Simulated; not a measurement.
input.yaml

```yaml
crystal:
  lattice:
    - [6.8606021074, 0.0, 0.0]
    - [-3.4303010537, 5.9414557102, 0.0]
    - [0.0, 0.0, 4.1106192486]
  atoms:
    - { symbol: Sr, position: [0.0, 1.0, 0.0] }
    - { symbol: Sr, position: [0.3333333333, 0.6666666667, 0.5] }
    - { symbol: Sr, position: [0.6666666667, 0.3333333333, 0.5] }
hamiltonian:
  xc: revpbe
  pseudopotentials:
    kind: paw
    paw:
      Sr: "pseudopotentials/Sr.paw"
basis:
  ecutwfc: 420
  fft_grid_basis: typed
kpoints:
  mp_grid: { grid: [6, 6, 9], shift: [0, 0, 0] }
magnetization:
  spin_polarized: false
scf:
  occupations: { method: fermi_dirac, width: 0.1 }
  lower_state_search: "off"
output:
  stress: true
```

and its output:

```
Engine: dft, aarch64-unknown-linux-gnu
Pseudopotentials: kind: paw
Pseudopotential: Sr, paw, valence charge 10, recommended cutoff 420 eV (normal) 
Functional definition: revPBE
  parameter kappa = 1.245
  parameter beta = 0.06672455060314922
  exchange = pbe_x(kappa = kappa, mu = beta*pi^2/3)
  correlation = pbe_c(beta = beta)
Crystal: 3 atoms, lattice volume = 167.557 Å³
Basis set: ecut = 420 eV, 3253 PW (Γ)
Bands: 19, of which v1, the nominal top of the filled ones, is band 15 counted from 1 (14 counted from 0)
Symmetry: 24 space group operations
Space group: P6/mmm (ITA 191), of the structure as read, at distance tolerance 5.5e-5 Å
k-points: 35 of 324
Non-local potential: Sr, projectors of the file, l = 0: 3, l = 1: 2, l = 2: 2
PAW form: soft (Blöchl's): semilocal exchange-correlation on the pseudo side does not see the compensation charge
PAW frozen core: Sr, regenerated for the run's functional, and the local potential with it (the file was generated under x = pbe(κ = 0.804, μ = 0.2195149727645171), c = pbe(β = 0.06672455060314922))
PAW one-centre angular grid: Sr, 110 points (default); XC on 64 Gauss nodes
Initial density: superposition of atomic densities (neutral atoms: chi_scale 0, normalization atom), corrected by the library's trained network
Initial wavefunctions: pseudopotential atomic-orbital guess
Functional: x = revpbe(κ = 1.245, μ = 0.2195149727645171), c = pbe(β = 0.06672455060314922)
SCF iter   1: F=—  HF=-10647.131437 eV  |F-HF|=—  |Δ(HF+E_count)|=         —  Δρ=1.60e-3  dr2=1.19e-2  ethr=1.77e-3  ⟨swp⟩=10.6  Hψ=9444  notcnv=0
automatic band count: the SCF goes on with 23 bands, as 19 were too few: the levels above may hold too much charge
SCF iter   2: F=—  HF=-10647.133346 eV  |F-HF|=—  |Δ(HF+E_count)|=   1.91e-3  Δρ=1.11e-3  dr2=5.44e-3  ethr=3.98e-5  ⟨swp⟩=2.0  Hψ=1343  notcnv=0
SCF iter   3: F=—  HF=-10647.133612 eV  |F-HF|=—  |Δ(HF+E_count)|=   2.65e-4  Δρ=2.81e-4  dr2=1.00e-4  ethr=1.81e-5  ⟨swp⟩=2.0  Hψ=906  notcnv=0
SCF iter   4: F=—  HF=-10647.133625 eV  |F-HF|=—  |Δ(HF+E_count)|=   1.31e-5  Δρ=1.23e-4  dr2=2.83e-5  ethr=3.35e-7  ⟨swp⟩=2.3  Hψ=1147  notcnv=0
SCF iter   5: F=—  HF=-10647.133623 eV  |F-HF|=—  |Δ(HF+E_count)|=   2.06e-6  Δρ=3.01e-5  dr2=9.94e-7  ethr=9.44e-8  ⟨swp⟩=2.6  Hψ=1216  notcnv=0
SCF iter   6: F=—  HF=-10647.133623 eV  |F-HF|=—  |Δ(HF+E_count)|=   1.11e-8  Δρ=7.89e-6  dr2=1.44e-7  ethr=3.33e-10  ⟨swp⟩=5.3  Hψ=3165  notcnv=0
SCF iter   7: F=-10647.133623 eV  HF=-10647.133623 eV  |F-HF|=2.33e-9  |Δ(HF+E_count)|=   2.31e-8  Δρ=2.84e-6  dr2=6.59e-9  ethr=3.33e-10  ⟨swp⟩=4.2  Hψ=2564  notcnv=0
SCF 1 converged in 7 iterations: F = -10647.133623 eV  dr2 = 6.59e-9
SCF converged after 7 iterations
Free energy (F): -10647.133623 eV
Harris-Foulkes:  -10647.133623 eV  (|F-HF|=2.33e-9)
Internal energy: -10646.963872 eV  (E = F + TS)
E sigma→0 (E₀):  -10647.048747 eV
Entropy (-TS):   -0.169751 eV (-56.584 meV/atom)
Fermi energy:    5.032251 eV
--- Per-component energies (eV) ---
  E_band       = -411.506354
  E_kinetic    = 725.015208
  E_local      = -2328.095298  (includes V_loc(G=0)·N_el)
  E_nonlocal   = 606.061763
  E_hartree    = 592.027655
  E_xc         = -515.074144
  E_vxc        = -478.037680  (∫ρ·V_xc dr)
  E_paw        = -8097.210589  (= ΣΔE_a)
  E_vpaw       = -120.504255  (= ΣTr[D̂ρ^β])
  E_aug_tail   = -0.000003  (compensation charges beyond the density's cutoff)
  E_ewald      = -1629.544504
  E_core_change = -0.143958  (= ΣΔE_core)
  E_smearing   = -0.169751  (= −TS)
  E_closure    = 0.000000  (closes the sum)
  Σ components = -10647.133623   (vs F -10647.133623, Δ=0.00e0)
--- Stress (GPa, compression-positive) ---
        0.508883       0.000000       0.000000
        0.000000       0.508883       0.000000
        0.000000       0.000000       0.388056
  P = ⅓ Tr σ = 0.4686 GPa (4.686 kbar)
```

Time and hardware: the revPBE equation of state behind this (3 atoms in its input) took 4.1 s of wall time on 2 threads (processor not recorded). The program was a development build.
